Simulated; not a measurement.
## Course of a relaxation: TaAgC

The cell of TaAgC is invented: random cell by space group and Wyckoff sites (P4/mmm, No. 123). Its size is a rough estimate.

```xyz
3
Lattice="3.9744 0.0000 0.0000 0.0000 3.9744 0.0000 0.0000 0.0000 3.1399" Properties=species:S:1:pos:R:3 pbc="T T T"
Ta    1.9872    1.9872    0.0000
Ag    0.0000    0.0000    0.0000
C     1.9872    1.9872    1.5699
```

Theory: DFT PBE, scalar-relativistic, plane waves, PAW. Cutoff 420 eV, Gaussian smearing, Γ-centred meshes. Cell and atoms relax first on a coarse mesh and then on a finer one. In between, the cell is made exact in the group found at 0.06 Å. In metals the finer mesh still leaves noise of several meV/atom or more. The steps can't lower the symmetry of their start. No spin polarisation.

Steps on the 4×4×6 mesh (3 atoms, 12 steps). The free energy counts from the last step; the plane-wave basis is renewed at times, which shifts energy and pressure.

```tsv
step	ΔF (meV/atom)	V (Å³/atom)	P (GPa)
1	2129.0	16.53	69.49
2	1256.5	17.37	47.45
3	681.6	18.14	29.31
4	340.0	18.89	15.80
5	149.5	19.60	8.09
6	59.0	20.00	2.78
7	51.4	20.32	-0.48
8	51.1	20.30	-0.03
9	7.0	20.30	2.59
10	0.6	20.61	0.57
11	0.3	20.69	0.02
12	0.0	20.69	0.02
```

The relaxed structure, after a last relaxation on the converged mesh:

```yaml
crystal:
  lattice:
    - [3.91652, 0.00000, 0.00000]
    - [0.00000, 3.91652, 0.00000]
    - [0.00000, 0.00000, 4.01310]
  atoms:
    - { symbol: Ta, position: [0.50000, 0.50000, 0.00000] }
    - { symbol: Ag, position: [0.00000, 0.00000, 0.00000] }
    - { symbol: C, position: [0.50000, 0.50000, 0.50000] }
```

The symmetry stays P4/mmm (No. 123). The volume per atom grows by 24.1 %, from 16.5 to 20.5 Å³. The shortest distance goes from 1.57 Å (Ta–C) to 2.01 Å (Ta–C). The ratio c/a of the conventional cell changes by a factor of 1.30. The energy falls by about 2.2 eV/atom (the start's value is from the coarse mesh). Ta is surrounded by 2 C at 2.01 Å and 4 Ag at 2.77 Å; Ag is surrounded by 4 Ta at 2.77 Å; C has 2 Ta at 2.01 Å.

```json
{"Volume per atom": "20.52 Å³", "Density": "8.11 g/cm³", "Energy over the elements": "+1.64 eV/atom", "Gap on the 12×12×12 mesh of the 3-atom cell": "0 eV (a metal)"}
```

The zero of energy is the elements' standard structures at the same level; no fitted shifts are applied.

The last run used Gaussian smearing of 0.10 eV. Spin–orbit coupling, which can matter for Ta, is left out. The reference form of C is held partly by dispersion forces, which this level lacks. A structure relaxed within its symmetry needn't be a true minimum. In all, the 3 runs took 52 s on 1 thread of Intel(R) Xeon(R) 6975P-C (Granite Rapids), on a shared host. Another cell of TaAgC relaxed alike, in P4/nmm, lies 1.60 eV/atom lower, so this cell isn't the stable form at this level.
